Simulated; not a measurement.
**Notes on ZrIr₂**

```
Zr Ir
1.0
     5.12993    0.00000    0.00000
     2.57918    4.52987    0.00000
     0.00000    0.00000   19.98650
Zr Ir
4 8
Direct
  0.05368 0.05883 0.03851
  0.38791 0.39377 0.24913
  0.43303 0.39096 0.10053
  0.70263 0.73324 0.30351
  0.86505 0.92302 0.17197
  0.15414 0.28328 0.37837
  0.87472 0.41663 0.16796
  0.20283 0.77627 0.37131
  0.41027 0.91284 0.16584
  0.69454 0.27100 0.38590
  0.74021 0.73274 0.07231
  0.04945 0.04104 0.27375
```

The numbers come from plane-wave PAW DFT: RPBE, no spin polarisation, 420 eV, 4×4×1 Γ-centred k points, fermi-dirac occupations (width 0.1 eV). Nothing was relaxed.

Question: Describe some of the short contacts.

Answer: Ir–Ir at 2.29 Å: least valence density 1.00 e/Å³ and ELF 0.41 there. Zr–Ir at 2.70 Å: least valence density 0.41 e/Å³ and ELF 0.28 there. Zr–Zr at 2.98 Å: least valence density 0.20 e/Å³ and ELF 0.15 there. Both are smooth PAW fields, read partly inside the augmentation spheres.

Question: Is it stable against the elements?

Answer: 0.10 eV an atom against the elements' usual phases (free molecules for gases, crystals otherwise, with no correction for O₂ or N₂), so at this geometry it isn't bound against them. Relaxing would lower it.

Question: Is there a gap?

Answer: It is a metal on this mesh, though the bands barely overlap, with about 14 states/eV a cell as the mean within 0.25 eV of the Fermi level, mostly Ir d (51 %) and Zr d (36 %).

Question: Where is the largest force?

Answer: The largest is on Ir11: 9.05 eV/Å, components (0.83, -0.07, -9.01). It makes 146° with the line to a nearest neighbour, Ir9 at 2.38 Å, pointing away from it.

Origin: a slab in vacuum, so it need not be a known compound. Caveats: the exchange-correlation potential is rough where the density is thin; many states at the Fermi level without spin polarisation, so a magnetic state may lie lower; the k mesh is coarse if the cell is a metal; atoms or cell far from equilibrium; forces of this functional can be a tenth off on these datasets; stress is the mean over slab and vacuum.

Time and hardware: the run behind this (12 atoms in its input) took 79 s of wall time on 2 threads (processor not recorded). The program was a development build.
